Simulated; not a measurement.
AlP built on the zincblende prototype, relaxed with r2SCAN, was run in a PAW code under altered settings. All numbers are computed, without spin polarisation but where a row says otherwise.

```yaml
crystal:
  lattice:
    - [0.00000, 2.73926, 2.73926]
    - [2.73926, 0.00000, 2.73926]
    - [2.73926, 2.73926, 0.00000]
  atoms:
    - { symbol: Al, position: [0.00000, 0.00000, 0.00000] }
    - { symbol: P, position: [0.25000, 0.25000, 0.25000] }
```

The base run's other keys:
```yaml
kpoints:
  mp_grid: { grid: [4, 4, 4] }
hamiltonian:
  xc: hse06
scf:
  occupations: { method: fixed }
  n_extra_bands: 4
```

It takes 9 iterations with 821 plane waves at 420 eV and 8 k points, and leaves a mean stress of +0.23 GPa. The gap over this mesh is 2.292 eV. It ran on 4 threads of Arm Neoverse N1 (shared host).

Outcomes, with energy and stress as changes against the base:
```csv
setting,outcome,ΔF (meV/atom),Δ mean stress (GPa),gap on the mesh (eV),iterations,wall time
"PBE hybrid, exx coeff 0.3, omega 0.5 1/Å",converged,–,+0.4,1.944,10,4.8 s
"PBE hybrid, exx coeff 0.15, omega 0.3 1/Å",converged,–,+0.7,1.895,9,4.5 s
"PBE hybrid, exx coeff 0.1, omega 0.1 1/Å",converged,–,+0.8,1.979,9,4.5 s
"PBE hybrid, exx coeff 0.05, unscreened",converged,–,+1.2,1.855,9,4.2 s
"PBE hybrid, exx coeff 1.5, omega 0.5 1/Å",refused,–,–,–,–,0.04 s
scf.mixing.ndim: 2,converged,0.0,0.0,2.292,9,4.6 s
```
A dash marks a value that wasn't obtained or can't be compared. Stress is positive in compression. The base took 4.7 s.

- PBE hybrid, exx coeff 0.3, omega 0.5 1/Å. That is 30 % exact exchange, screened with ω = 0.5 1/Å, against HSE06's 25 % screened at 0.208 1/Å. The mean stress moves by +0.4 GPa and the gap on the mesh by -0.348 eV (to 1.944). Totals of different functionals aren't comparable.
- PBE hybrid, exx coeff 0.15, omega 0.3 1/Å. That is 15 % exact exchange, screened with ω = 0.3 1/Å, against HSE06's 25 % screened at 0.208 1/Å. The mean stress moves by +0.7 GPa and the gap on the mesh by -0.397 eV (to 1.895). Totals of different functionals aren't comparable.
- PBE hybrid, exx coeff 0.1, omega 0.1 1/Å. That is 10 % exact exchange, screened with ω = 0.1 1/Å, against HSE06's 25 % screened at 0.208 1/Å. The mean stress moves by +0.8 GPa and the gap on the mesh by -0.314 eV (to 1.979). Totals of different functionals aren't comparable. The program warns that on this mesh the truncation of the exchange isn't bounded, so part of the change can be an error of the mesh.
- PBE hybrid, exx coeff 0.05, unscreened. That is 5 % exact exchange, at all ranges, against HSE06's 25 % screened at 0.208 1/Å. The mean stress moves by +1.2 GPa and the gap on the mesh by -0.438 eV (to 1.855). Totals of different functionals aren't comparable.
- PBE hybrid, exx coeff 1.5, omega 0.5 1/Å. The program doesn't start. Error: invalid value for `hamiltonian.xc.exx.coeff`: must be finite and in (0, 1]; got 1.5

Within 1 meV an atom, 0.1 GPa and 0.005 eV of the base stay: scf.mixing.ndim: 2.

The stress of a hybrid is loosely converged in these runs.

The meshes of the hybrids are coarse, so their gaps aren't converged to the digits shown.
